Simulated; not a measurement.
The calculation used an electronic-structure code, DFT PBE, scalar-relativistic, plane waves, PAW. All cells share a 420 eV cutoff and Γ-centred k meshes spaced at most about 0.3 Å⁻¹ (about 0.25 or finer for metals, 2π included). No spin polarisation in the final relaxations.

These are static total energies at zero pressure.

Two relaxed structures of MoW2:

A.

```cif
data_structure
_symmetry_space_group_name_H-M 'P-3m1'
_symmetry_Int_Tables_number 164
_cell_length_a 4.4912
_cell_length_b 4.4912
_cell_length_c 2.7510
_cell_angle_alpha 90.000
_cell_angle_beta 90.000
_cell_angle_gamma 120.000
_cell_volume 48.06
loop_
_atom_site_label
_atom_site_type_symbol
_atom_site_symmetry_multiplicity
_atom_site_Wyckoff_symbol
_atom_site_fract_x
_atom_site_fract_y
_atom_site_fract_z
_atom_site_occupancy
Mo1 Mo 1 a 0.00000 0.00000 0.00000 1
W1 W 2 d 0.66667 0.33333 0.33135 1
```

B.

```cif
data_structure
_symmetry_space_group_name_H-M 'Immm'
_symmetry_Int_Tables_number 71
_cell_length_a 2.6724
_cell_length_b 4.5940
_cell_length_c 8.0069
_cell_angle_alpha 90.000
_cell_angle_beta 90.000
_cell_angle_gamma 90.000
_cell_volume 98.30
loop_
_atom_site_label
_atom_site_type_symbol
_atom_site_symmetry_multiplicity
_atom_site_Wyckoff_symbol
_atom_site_fract_x
_atom_site_fract_y
_atom_site_fract_z
_atom_site_occupancy
Mo1 Mo 2 a 0.00000 0.00000 0.00000 1
W1 W 4 i 0.00000 0.00000 0.66796 1
```

Problem. Which is lower in energy, and by how much?

Solution. A is lower, by 0.37 eV/atom. A has Mo and W ordered on bcc sites, space group P-3m1 (No. 164), 16.0 Å³/atom and no gap on its mesh; B has Mo and W ordered on fcc sites, space group Immm (No. 71), 16.4 Å³/atom and no gap. Counting all near atoms (those within 1.25 times the shortest distance at each site; a plus sign parts nearer from farther groups), A has Mo 8+6, W 8+6 and B has Mo 4+8, W 4+8. In A, Mo is surrounded by 6 W at 2.75 Å, 2 Mo at 2.75 Å and 6 W at 3.18 Å; W has 3 Mo at 2.75 Å, 5 W at 2.75 Å, 3 W at 3.17 Å and 3 Mo at 3.18 Å. In B, Mo is surrounded by 2 W at 2.66 Å, 2 Mo at 2.67 Å and 8 W at 2.98 Å; W has 1 Mo at 2.66 Å, 3 W at 2.67–2.69 Å, 4 W at 2.96 Å and 4 Mo at 2.98 Å. Both come from invented guesses.

These runs have no spin–orbit coupling, which can matter for W. Cells relaxed within their symmetry can be saddle points. The P-3m1 cell of MoW2 came from shaking the Immm one.

Time and hardware: of two of the runs behind this (PBE cell relaxation; inputs of 3 atoms), the shorter took 32 s of wall time and the longer 2.8 min, on 4 threads of Intel Xeon at 2.7 GHz. Launch command: `dft run input.yaml --threads 4 --pin off --max-ram 8192MiB --backend cpu --events-out ev --progress --plain --runs-dir out`. The hosts were shared, so the times are rough. The program was a development build.
